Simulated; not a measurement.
# YSi2 (MoSi2 type): how the settings move a single-point run

Question: which choices in the input matter for YSi2 (MoSi2 type)?

Method: reference: DFT PBE, scalar-relativistic, plane waves, PAW.

1 further run of the same task is left out (it didn't finish).

## Step 1: The system as given

The structure is tetragonal, space group I4/mmm (No. 139). The conventional cell has a = 3.393 Å, b = 3.393 Å, c = 9.956 Å, α = 90.00°, β = 90.00°, γ = 90.00°. Y (site symmetry 4/mmm) has 10 Si at 2.95 to 3.14 Å as nearest neighbours. Around Si (site symmetry 4mm) lie 4 Si at 2.57 Å and 5 Y at 2.95 to 3.14 Å.

As a file:

```cif
data_structure
_symmetry_space_group_name_H-M 'P 1'
_symmetry_Int_Tables_number 1
_cell_length_a 5.5260
_cell_length_b 5.5260
_cell_length_c 5.5260
_cell_angle_alpha 144.244
_cell_angle_beta 144.244
_cell_angle_gamma 51.463
_cell_volume 57.30
loop_
_atom_site_label
_atom_site_type_symbol
_atom_site_fract_x
_atom_site_fract_y
_atom_site_fract_z
_atom_site_occupancy
Y1 Y 0.00000 0.00000 0.00000 1
Si1 Si 0.29628 0.29628 0.00000 1
Si2 Si 0.70372 0.70372 0.00000 1
```

## Step 2: Reference

The input, input.yaml:

```yaml
crystal:
  lattice:
    - [-1.6964299788, 1.6964299788, 4.9779996051]
    - [1.6964299788, -1.6964299788, 4.9779996051]
    - [1.6964299788, 1.6964299788, -4.9779996051]
  atoms:
    - { symbol: "Y", position: [0.0, 0.0, 0.0] }
    - { symbol: Si, position: [0.2962824567, 0.2962824567, 0.0] }
    - { symbol: Si, position: [0.7037175433, 0.7037175433, 0.0] }
basis:
  ecutwfc: 420
  ecutrho_ratio: 4
kpoints:
  mp_grid: { grid: [14, 14, 14] }
  band_path:
    path:
      - [[0.0, 0.0, 0.0], [0.0, 0.0, 0.5], [0.25, 0.25, 0.25], [0.0, 0.5, 0.0], [0.0, 0.0, 0.0], [0.5, 0.5, -0.5], [0.27903369, 0.72096631, -0.27903369]]
      - [[-0.27903369, 0.27903369, 0.27903369], [0.0, 0.0, 0.0]]
      - [[0.0, 0.0, 0.5], [-0.05806737, 0.05806737, 0.5]]
      - [[0.5, 0.5, -0.05806737], [0.5, 0.5, -0.5]]
    npoints: 14
hamiltonian:
  xc: pbe
scf:
  occupations: { method: gaussian, width: 0.05 }
  n_extra_bands: 12
output:
  forces: true
  stress: true
  eigenvalues: true
  populations: true
  dos: { projected: true, de: 0.02, nscf_kmesh: { grid: [21, 21, 21] } }
  bader: true
  write_density: true
  write_potential: true
  elf: true
  volumetric_format: npy
```

Started as:

```sh
$ dft run input.yaml --threads 2 --pin off --max-ram 2662MiB --backend cpu --events-out ev --progress --plain --runs-dir out
```

The main lines of its log:

```text
[...]
Basis set: ecut = 420 eV, 1129 PW (Γ), exchange–correlation on 80×80×80 points (8 copies of the dense FFT grid, shifted against one another)
[...]
k-points: 244 of 2744
[...]
SCF iter   1: F=—  HF=-5121.258991 eV  |F-HF|=—  |Δ(HF+E_count)|=         —  Δρ=3.30e-3  dr2=1.51e-2  ethr=1.77e-3  ⟨swp⟩=5.1  Hψ=27692  notcnv=0  defer=217
preconditioner: auto → Kerker (q_TF=auto, 2.270 Å⁻¹)  [metal: Δε(μ)=0.002 eV  Ē_g=10.477 eV  σ=0.050 eV  W_gap=0.02  n_scr=10 (ndim 8)  ℏωp=16.3 eV  f_vac=0.000  D(μ)=2.49/eV (n_scr^D=24)]
SCF iter   2: F=—  HF=-5121.257130 eV  |F-HF|=—  |Δ(HF+E_count)|=   1.86e-3  Δρ=1.77e-3  dr2=3.69e-3  ethr=7.95e-5  ⟨swp⟩=1.0  Hψ=7320  notcnv=0  defer=712
[...]
SCF iter   5: F=—  HF=-5121.256850 eV  |F-HF|=—  |Δ(HF+E_count)|=   3.91e-7  Δρ=1.22e-5  dr2=1.07e-7  ethr=1.27e-8  ⟨swp⟩=2.6  Hψ=5490  notcnv=0  defer=712
SCF iter   6: F=-5121.256850 eV  HF=-5121.256850 eV  |F-HF|=2.11e-10  |Δ(HF+E_count)|=   8.33e-9  Δρ=1.94e-6  dr2=2.24e-9  ethr=5.26e-10  ⟨swp⟩=11.6  Hψ=32192  notcnv=0
[...]
SCF converged after 6 iterations
Free energy (F): -5121.256850 eV
[...]
E sigma→0 (E₀):  -5121.255463 eV
[...]
Fermi energy:    10.664534 eV
[...]
  P = ⅓ Tr σ = 0.0009 GPa (0.009 kbar)
[...]
```

Run time: 36 s. Hardware: 2 threads of Arm Neoverse V2, shared host; peak memory 0.76 GiB.

## Step 3: Changed: ecutwfc 700 eV

The input, input.yaml:

```yaml
crystal:
  lattice:
    - [-1.6964299788, 1.6964299788, 4.9779996051]
    - [1.6964299788, -1.6964299788, 4.9779996051]
    - [1.6964299788, 1.6964299788, -4.9779996051]
  atoms:
    - { symbol: "Y", position: [0.0, 0.0, 0.0] }
    - { symbol: Si, position: [0.2962824567, 0.2962824567, 0.0] }
    - { symbol: Si, position: [0.7037175433, 0.7037175433, 0.0] }
basis:
  ecutwfc: "700 eV"
  ecutrho_ratio: 4
kpoints:
  mp_grid: { grid: [14, 14, 14] }
hamiltonian:
  xc: pbe
scf:
  occupations: { method: gaussian, width: 0.05 }
output:
  forces: true
  stress: true
```

Started as:

```sh
$ dft run input.yaml --threads 2 --pin off --max-ram 2662MiB --backend cpu --events-out ev --progress --plain --runs-dir out
```

Log, cut to the lines that bear on the results:

```text
Warning: RAYON_NUM_THREADS=2 ignored (pool sized by the plan → 2); use --threads N
[...]
Pseudopotentials: kind: paw
Pseudopotential: Y, paw, valence charge 11, recommended cutoff 420 eV (normal), Y.paw
Pseudopotential: Si, paw, valence charge 4, recommended cutoff 420 eV (normal), Si.paw
Functional definition: PBE
[...]
Crystal: 3 atoms, lattice volume = 57.304 Å³
Basis set: ecut = 700 eV, 2389 PW (Γ), FFT grids on a1+a3, a2+a3, a3, exchange–correlation on 60×60×96 points (8 copies of the dense FFT grid, shifted against one another)
Bands: 14, of which v1, the nominal top of the filled ones, is band 10 counted from 1 (9 counted from 0)
Symmetry: 16 space group operations
Space group: I4/mmm (ITA 139), of the structure as read, at distance tolerance 3.9e-5 Å
k-points: 244 of 2744
[...]
SCF iter   1: F=—  HF=-5121.259831 eV  |F-HF|=—  |Δ(HF+E_count)|=         —  Δρ=3.33e-3  dr2=1.57e-2  ethr=1.77e-3  ⟨swp⟩=5.3  Hψ=20176  notcnv=0
[...]
SCF iter   6: F=-5121.257561 eV  HF=-5121.257561 eV  |F-HF|=1.01e-10  |Δ(HF+E_count)|=   2.17e-8  Δρ=1.27e-6  dr2=1.02e-9  ethr=3.54e-10  ⟨swp⟩=2.1  Hψ=11809  notcnv=0
[...]
SCF converged after 6 iterations
Free energy (F): -5121.257561 eV
[...]
E sigma→0 (E₀):  -5121.256174 eV
Entropy (-TS):   -0.002774 eV (-0.925 meV/atom)
Fermi energy:    10.664488 eV
[...]
--- Forces (eV/Å), atoms counted from 1 ---
  atom   1  Y      0.00000000    -0.00000000     0.00000000
  atom   2  Si     0.00000000    -0.00000000    -0.00052090
  atom   3  Si    -0.00000000    -0.00000000     0.00052090
[...]
--- Stress (GPa, compression-positive) ---
        0.000865      -0.000000      -0.000000
       -0.000000       0.000865       0.000000
       -0.000000       0.000000      -0.005748
  P = ⅓ Tr σ = -0.0013 GPa (-0.013 kbar)
```

It took 9 s on 2 threads of Arm Neoverse V2, shared host; peak memory 0.62 GiB.

Changing the cutoff leaves the energy as it was (-0.2 meV/atom).

## Step 4: Variant: occupations.method tetrahedron_uncorrected, width left out

The input, input.yaml:

```yaml
crystal:
  lattice:
    - [-1.6964299788, 1.6964299788, 4.9779996051]
    - [1.6964299788, -1.6964299788, 4.9779996051]
    - [1.6964299788, 1.6964299788, -4.9779996051]
  atoms:
    - { symbol: "Y", position: [0.0, 0.0, 0.0] }
    - { symbol: Si, position: [0.2962824567, 0.2962824567, 0.0] }
    - { symbol: Si, position: [0.7037175433, 0.7037175433, 0.0] }
basis:
  ecutwfc: 420
  ecutrho_ratio: 4
kpoints:
  mp_grid: { grid: [14, 14, 14] }
hamiltonian:
  xc: pbe
scf:
  occupations: { method: tetrahedron_uncorrected }
output:
  forces: true
  stress: true
  write_density: true
  write_potential: true
  elf: true
  volumetric_format: npy
```

Started as:

```sh
$ dft run input.yaml --threads 2 --pin off --max-ram 2662MiB --backend cpu --events-out ev --progress --plain --runs-dir out
```

Log, cut to the lines that bear on the results:

```text
Warning: RAYON_NUM_THREADS=2 ignored (pool sized by the plan → 2); use --threads N
[...]
[... 4 set-up lines as earlier in the session ...]
[...]
Crystal: 3 atoms, lattice volume = 57.304 Å³
Basis set: ecut = 420 eV, 1129 PW (Γ), exchange–correlation on 80×80×80 points (8 copies of the dense FFT grid, shifted against one another)
Bands: 14, of which v1, the nominal top of the filled ones, is band 10 counted from 1 (9 counted from 0)
[... 2 set-up lines as earlier in the session ...]
k-points: 244 of 2744
[...]
SCF iter   1: F=—  HF=-5121.222017 eV  |F-HF|=—  |Δ(HF+E_count)|=         —  Δρ=3.64e-3  dr2=1.97e-2  ethr=1.77e-3  ⟨swp⟩=5.9  Hψ=20745  notcnv=0
[...]
SCF iter   6: F=-5121.219299 eV  HF=-5121.219299 eV  |F-HF|=4.55e-10  |Δ(HF+E_count)|=   2.58e-8  Δρ=1.56e-6  dr2=1.90e-9  ethr=5.26e-10  ⟨swp⟩=7.2  Hψ=17659  notcnv=0
[...]
SCF converged after 6 iterations
Free energy (F): -5121.219299 eV
[...]
E sigma→0 (E₀):  -5121.219299 eV
Entropy (-TS):   -0.000005 eV (-0.002 meV/atom)
Fermi energy:    10.664795 eV
[...]
--- Forces (eV/Å), atoms counted from 1 ---
  atom   1  Y      0.00000000    -0.00000000    -0.00000000
  atom   2  Si     0.00000000    -0.00000000    -0.01556317
  atom   3  Si     0.00000000     0.00000000     0.01556317
[...]
--- Stress (GPa, compression-positive) ---
        0.276729      -0.000000      -0.000000
       -0.000000       0.276729      -0.000000
       -0.000000       0.000000      -0.225510
  P = ⅓ Tr σ = 0.1093 GPa (1.093 kbar)
--- Band table (eV; the first three rows and the last of 244) ---
  k-point 0: bands = ["-31.6927", "-11.7528", "-11.5270", "-11.5270", "-1.1418", "6.2939", "7.2656", "9.5011", "9.5011", "10.5426", "12.2067", "13.6176", "15.1369", "15.5541"]
[...]
```

Wall time 6.1 s (2 threads of Arm Neoverse V2, shared host); peak memory 0.46 GiB.

Changing the smearing moves the energy by +12.1 meV/atom (σ→0 values).

## Step 5: Changing settings: hubbard.sites [{species: Y, l: d, u_eff: 6.0}], hubbard.double_counting fll, scf.algorithm density_mixing

The input, input.yaml:

```yaml
crystal:
  lattice:
    - [-1.6964299788, 1.6964299788, 4.9779996051]
    - [1.6964299788, -1.6964299788, 4.9779996051]
    - [1.6964299788, 1.6964299788, -4.9779996051]
  atoms:
    - { symbol: "Y", position: [0.0, 0.0, 0.0] }
    - { symbol: Si, position: [0.2962824567, 0.2962824567, 0.0] }
    - { symbol: Si, position: [0.7037175433, 0.7037175433, 0.0] }
basis:
  ecutwfc: 420
  ecutrho_ratio: 4
kpoints:
  mp_grid: { grid: [14, 14, 14] }
hamiltonian:
  xc: pbe
  hubbard: { sites: [{ species: "Y", l: d, u_eff: 6.0 }], double_counting: fll }
scf:
  occupations: { method: gaussian, width: 0.05 }
  algorithm: density_mixing
output:
  forces: true
  stress: true
  write_density: true
  write_potential: true
  elf: true
  volumetric_format: npy
```

Started as:

```sh
$ dft run input.yaml --threads 2 --pin off --max-ram 2662MiB --backend cpu --events-out ev --progress --plain --runs-dir out
```

Log, cut to the lines that bear on the results:

```text
Warning: RAYON_NUM_THREADS=2 ignored (pool sized by the plan → 2); use --threads N
Y: projections on atomic orbitals take those of the free atom [Ar 3d10] 4s2 4p6 4d1 5s2, of charge +0.00 (hamiltonian.pseudopotentials.projection_atoms); the dataset's partial waves leave at most 3.7e-6 of an orbital's norm unspanned inside its sphere
Si: projections on atomic orbitals take those of the free atom [Ne] 3s2 3p2, of charge +0.00 (hamiltonian.pseudopotentials.projection_atoms); the dataset's partial waves leave at most 6.1e-8 of an orbital's norm unspanned inside its sphere
[...]
[... 4 set-up lines as earlier in the session ...]
[...]
Crystal: 3 atoms, lattice volume = 57.304 Å³
[...]
SCF iter   9: F=-5116.308199 eV  HF=-5116.308199 eV  |F-HF|=6.98e-10  |Δ(HF+E_count)|=   6.06e-8  Δρ=1.83e-6  dr2=1.94e-9  ethr=5.26e-10  ⟨swp⟩=11.0  Hψ=21663  notcnv=0
[...]
SCF converged after 9 iterations
Free energy (F): -5116.308199 eV
[...]
E sigma→0 (E₀):  -5116.307223 eV
Entropy (-TS):   -0.001953 eV (-0.651 meV/atom)
Fermi energy:    11.554168 eV
[...]
--- Forces (eV/Å), atoms counted from 1 ---
  atom   1  Y      0.00000000    -0.00000000     0.00000000
  atom   2  Si     0.00000000     0.00000000    -0.37106852
  atom   3  Si    -0.00000000    -0.00000000     0.37106852
[...]
--- Stress (GPa, compression-positive) ---
        8.295151      -0.000000      -0.000000
       -0.000000       8.295151       0.000000
       -0.000000       0.000000       6.668730
  P = ⅓ Tr σ = 7.7530 GPa (77.530 kbar)
--- Band table (eV; the first three rows and the last of 244) ---
  k-point 0: bands = ["-32.8388", "-12.7231", "-12.6613", "-12.6613", "-0.6319", "6.5398", "7.5239", "10.2278", "10.2278", "12.0406", "12.6657", "14.0683", "15.5119", "16.2845"]
[...]
Occupation matrices written to <dir>
```

Run time: 11 s. Hardware: 2 threads of Arm Neoverse V2, shared host; peak memory 0.62 GiB.

Changing the Hubbard U and solver moves the energy by +1.65 eV/atom, and the pressure goes from 0.0 to 7.8 GPa and the largest force goes from 0.00 to 0.37 eV/Å. The U term adds an energy of its own, so the shift says nothing about which run is better.

## Step 6: Changing settings: dispersion d3bj

The input, input.yaml:

```yaml
crystal:
  lattice:
    - [-1.6964299788, 1.6964299788, 4.9779996051]
    - [1.6964299788, -1.6964299788, 4.9779996051]
    - [1.6964299788, 1.6964299788, -4.9779996051]
  atoms:
    - { symbol: "Y", position: [0.0, 0.0, 0.0] }
    - { symbol: Si, position: [0.2962824567, 0.2962824567, 0.0] }
    - { symbol: Si, position: [0.7037175433, 0.7037175433, 0.0] }
basis:
  ecutwfc: 420
  ecutrho_ratio: 4
kpoints:
  mp_grid: { grid: [14, 14, 14] }
hamiltonian:
  xc: pbe
  dispersion: d3bj
scf:
  occupations: { method: gaussian, width: 0.05 }
output:
  forces: true
  stress: true
```

Started as:

```sh
$ dft run input.yaml --threads 2 --pin off --max-ram 2662MiB --backend cpu --events-out ev --progress --plain --runs-dir out
```

Log, cut to the lines that bear on the results:

```text
Warning: RAYON_NUM_THREADS=2 ignored (pool sized by the plan → 2); use --threads N
[...]
[... 4 set-up lines as earlier in the session ...]
[...]
Crystal: 3 atoms, lattice volume = 57.304 Å³
Basis set: ecut = 420 eV, 1129 PW (Γ), FFT grids on a1+a3, a2+a3, a3, exchange–correlation on 48×48×80 points (8 copies of the dense FFT grid, shifted against one another)
Bands: 14, of which v1, the nominal top of the filled ones, is band 10 counted from 1 (9 counted from 0)
[... 2 set-up lines as earlier in the session ...]
k-points: 244 of 2744
[...]
SCF iter   1: F=—  HF=-5122.475957 eV  |F-HF|=—  |Δ(HF+E_count)|=         —  Δρ=3.33e-3  dr2=1.57e-2  ethr=1.77e-3  ⟨swp⟩=5.2  Hψ=20043  notcnv=0
[...]
SCF iter   6: F=-5122.473694 eV  HF=-5122.473694 eV  |F-HF|=9.82e-11  |Δ(HF+E_count)|=   2.15e-8  Δρ=1.27e-6  dr2=1.01e-9  ethr=3.54e-10  ⟨swp⟩=2.1  Hψ=11668  notcnv=0
[...]
SCF converged after 6 iterations
Free energy (F): -5122.473694 eV
[...]
E sigma→0 (E₀):  -5122.472307 eV
Entropy (-TS):   -0.002774 eV (-0.925 meV/atom)
Fermi energy:    10.664537 eV
[...]
--- Forces (eV/Å), atoms counted from 1 ---
  atom   1  Y      0.00000000    -0.00000000    -0.00000000
  atom   2  Si     0.00000000     0.00000000    -0.00065117
  atom   3  Si    -0.00000000    -0.00000000     0.00065117
[...]
--- Stress (GPa, compression-positive) ---
       -3.450957       0.000000      -0.000000
        0.000000      -3.450957       0.000000
       -0.000000       0.000000      -3.384879
  P = ⅓ Tr σ = -3.4289 GPa (-34.289 kbar)
```

It took 4.4 s on 2 threads of Arm Neoverse V2, shared host; peak memory 0.44 GiB.

The energy moves by -405.6 meV/atom, nearly all of it the dispersion term itself (-405.6 meV/atom); that offset belongs to the model and is no gain or loss of stability; the pressure goes from 0.0 to -3.4 GPa.

## Step 7: Side by side

```tsv
run	ending	energy change	pressure (GPa)	gap (eV)	force (eV/Å)	cycles	time
reference	converged	0	0.0	0.00	0.00	6	36 s
1: ecutwfc 700 eV	converged	-0.2 meV/atom	0.0	0.00	0.00	6	9 s
2: occupations.method tetrahedron_uncorrected, width left out	converged	+12.1 meV/atom (σ→0)	0.1	0.00	0.02	6	6.1 s
3: hubbard.sites [{species: Y, l: d, u_eff: 6.0}], hubbard.double_counting fll, scf.algorithm density_mixing	converged	+1.65 eV/atom (U changed: no physical gain or loss)	7.8	0.00	0.37	9	11 s
4: dispersion d3bj	converged	-405.6 meV/atom (offset of the dispersion model)	-3.4	0.00	0.00	6	4.4 s
```

Times don't compare one to one where runs were asked for different outputs or read a saved state (see the inputs); cycles may leave out searches for a lower state.

Residual by cycle in the longest SCF loop of each run; runs are numbered as in the table. The quantity is the density residual dr2, in eV.

```tsv
cycle	reference	run 1	run 2	run 3	run 4
1	0.0151	0.0157	0.0197	1.44	0.0157
2	0.00369	0.00352	0.00363	0.43	0.00351
3	6.5e-5	7.9e-5	1.2e-4	0.0488	8.0e-5
4	2.4e-6	2.6e-6	3.3e-6	0.00231	2.6e-6
5	1.1e-7	6.7e-8	1.1e-7	3.5e-4	6.7e-8
6	2.2e-9	1.0e-9	1.9e-9	5.3e-6	1.0e-9
7	-	-	-	1.2e-6	-
8	-	-	-	1.5e-7	-
9	-	-	-	1.9e-9	-
```

A changed U is a change of model: its shifts are not errors of convergence.
